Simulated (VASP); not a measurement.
Write the native input for VASP 6.6.1 that does the following.

```yaml
Task: single point
Functional: PBE
Dispersion: D3(BJ)
Potentials_or_basis: VASP PAW PBE potentials, release 64 (Si, Ge_d)
Cutoff: 520 eV
k_mesh: 12 × 12 × 1
Occupations: gaussian, width 0.1 eV
Spin: no spin polarisation
Dipole_correction: yes
Further_INCAR_settings: ALGO = Normal; EDIFF = 1e-07; NBANDS = 16
```

The structure of SiGe lies in POSCAR:

```
SiGe
1.0
    3.9201999949      0.0000000000      0.0000000000
   -1.9600999974      3.3949927835      0.0000000000
    0.0000000000      0.0000000000     28.0000000000
Si Ge
1 1
Direct
    0.3333333333      0.6666666667      0.5082500000
    0.6666666667      0.3333333333      0.4917500000
```

The cell was built by a generator and needn't be a form met in nature.

These files were run (other wordings do the same):

INCAR

```
  ALGO = Normal
  DIPOL = 0.5 0.5 0.500
  EDIFF = 1E-7
  ENCUT = 520
  GGA = PE
  IDIPOL = 3
  ISIF = 2
  ISMEAR = 0
  IVDW = 12
  LASPH = T
  LCHARG = F
  LDIPOL = T
  LREAL = F
  LWAVE = F
  NBANDS = 16
  NELM = 60
  PREC = Accurate
  SIGMA = 0.1
```

KPOINTS

```
k-points
0
Gamma
  12 12 1
```

Potentials or basis: VASP PAW PBE potentials, release 64 (Si, Ge_d).

Run with:

```console
$ cat potpaw_PBE.64/Si/POTCAR potpaw_PBE.64/Ge_d/POTCAR > POTCAR
$ mpirun -np 1 vasp_std > vasp.out
```

It gave:

```yaml
Largest_force: 0.269 eV/Å
Band_gap_on_the_k_mesh: 0.00 eV, direct
Dispersion_energy_per_atom: -0.172 eV
```

It took 110 s on 1 thread of AMD EPYC 9R45 (Zen 5), on a shared host, peak memory 0.47 GiB.
